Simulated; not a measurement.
A single layer of LuSeBr after relaxation:

```
Lu Se Br
1.0
     3.87011    0.00000    0.00000
    -1.93505    3.35161    0.00000
     0.00000    0.00000   32.00000
Lu Se Br
1 1 1
Cartesian
  0.0000 0.0000 16.1428
  0.0000 2.2344 17.6669
  0.0000 2.2344 14.1903
```

All numbers below come from DFT PBE+D3(BJ), scalar-relativistic, plane waves, PAW. Plane waves to 420 eV, a k mesh through Γ of 9×9×1 on the computed 3-atom cell and Gaussian smearing (0.02 eV); no spin polarisation. The sheet is isolated along c (Coulomb cut-off).

(1) What do its bands look like near the Fermi level?

Spin-orbit coupling is left out, which matters for the bands of heavy elements. The sheet is a generated trial structure of the 1H type, which may not exist.

Results:

(1) Path Γ–M–K–Γ, 16 steps a segment, one row in 4; levels in eV from the Fermi level, bands counted among those of the PAW valence electrons:

```
k (1/Å)  point  band 22  band 23  band 24  band 25  band 26  band 27
  0.000      Γ    -1.92    -1.19    -1.19     2.43     2.85     3.23
  0.234           -1.90    -1.57    -1.24     2.45     3.10     3.28
  0.469           -2.45    -1.63    -1.33     1.68     3.32     3.62
  0.703           -3.03    -1.48    -1.39     1.24     3.58     4.23
  0.937      M    -3.14    -1.42    -1.42     1.19     3.79     4.49
  1.073           -3.09    -1.60    -1.37     1.26     3.89     4.49
  1.208           -3.05    -1.94    -1.33     1.41     3.94     4.29
  1.343           -2.99    -2.27    -1.30     1.59     3.63     4.40
  1.478      K    -2.94    -2.43    -1.29     1.69     3.46     4.45
  1.749           -2.98    -2.01    -1.34     1.43     3.70     4.56
  2.020           -2.60    -1.65    -1.42     1.58     3.40     3.69
  2.290           -1.92    -1.64    -1.26     2.36     3.16     3.26
  2.561      Γ    -1.92    -1.19    -1.19     2.43     2.85     3.23
```

Band gap: 2.38 eV.

Cost: the PBE+D3(BJ) single point behind this (3 atoms in its input) needed 30 s of wall time on 4 threads of Arm Neoverse V1, with a peak memory of 0.86 GiB. Launch command: `dft run input.yaml --threads 4 --pin off --max-ram 10240MiB --backend cpu --events-out ev --progress --plain --runs-dir out`. The host was shared, so the time is rough. The program was a development build.
